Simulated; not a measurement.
## Equation of state of rubidium, omega (AlB2-type)

Level of theory: DFT, PBEsol, plane waves (420 eV) with PAW, scalar-relativistic. (PAW data from PBE, frozen cores regenerated.)

The cell is scaled uniformly from the relaxed one, with fractional coordinates and shape fixed. Energies are extrapolated to zero smearing, pressures are those at the given smearing. Magnetic state: spin not included.

| V (Å³/atom) | E − E₀ (meV/atom) | P (GPa) |
| --- | --- | --- |
| 76.543 | 13.7 | 0.47 |
| 80.022 | 5.6 | 0.28 |
| 83.501 | 1.3 | 0.13 |
| 86.981 | 0.0 | 0.01 |
| 90.460 | 1.2 | -0.10 |
| 93.939 | 4.5 | -0.18 |
| 97.418 | 9.5 | -0.26 |

Problem. Fit a third-order Birch-Murnaghan equation.

Solution. V₀ = 86.94 Å³/atom, B₀ = 2.9 GPa, B₀′ = 3.7.

Timing: 7 timed runs behind this (PBEsol equation of state) needed 2.4 to 4.6 s of wall time each (median 3.1 s), on 2 threads of Intel Xeon Platinum 8259CL (Skylake/Cascade Lake). Shared hosts; development build.
